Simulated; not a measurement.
## PbO (h-MgO type) under strain

PbO, h-MgO type, relaxed with r2SCAN in a PAW code. Space group P6_3/mmc (No. 194), hexagonal; conventional cell a = 4.260 Å, c = 5.277 Å, 20.74 Å³ an atom. Around Pb lie 5 O at 2.46–2.64 Å; around O lie 5 Pb at 2.46–2.64 Å.

The axes x, y and z are those of this cell:
```xyz
4
Lattice="4.2603 0.0000 0.0000 -2.1302 3.6896 0.0000 0.0000 0.0000 5.2768" Properties=species:S:1:pos:R:3 pbc="T T T"
Pb    0.0000    2.4597    1.3192
Pb    2.1302    1.2299    3.9576
O     2.1302    1.2299    1.3192
O     0.0000    2.4597    3.9576
```

Unstrained: With HSE06 the gap is 1.952 eV and direct, at H. Meshes: HSE06 6×6×4. Strains are changes of length per length. After each strain the atoms were relaxed again with r2SCAN within the symmetry that the strain leaves, so tilts or polar shifts that break it weren't tested; points keep the names that they have in the unstrained zone. (Calculated; spin-unpolarised; the phase may be known or hypothetical.)

Changes of the least gap in eV (an overlap counts as a negative gap):
```tsv
strain	volume change (%)	space group	HSE06
epitaxial +1.59 % in the xy plane, free normal strain -1.09 %	+2.1	P6_3/mmc	+0.022
```

Epitaxial +1.59 % in the xy plane, free normal strain -1.09 %. HSE06: the gap goes from 1.952 to 1.974 eV (+0.022 eV).

Spin-orbit coupling is left out; in compounds of Pb, Bi, Tl or Hg it can lower a gap by up to about 1 eV, split its edges or invert the bands.

The meshes of the hybrids are coarse, so their gaps aren't converged to the digits shown.

Timing: 6 timed runs behind this (inputs of 4 atoms) needed 14 s to 3.4 min of wall time each (median 2 min), on 2 to 4 threads of Arm Neoverse N1 (where recorded). For example: r2SCAN relaxation, 30 s on 2 threads; HSE06 single point (2 runs), 2.7 to 3.4 min each on 2 to 4 threads. The times give a sense of scale, and aren't a controlled comparison. Some hosts were shared, so the times are rough. The program was a development build.
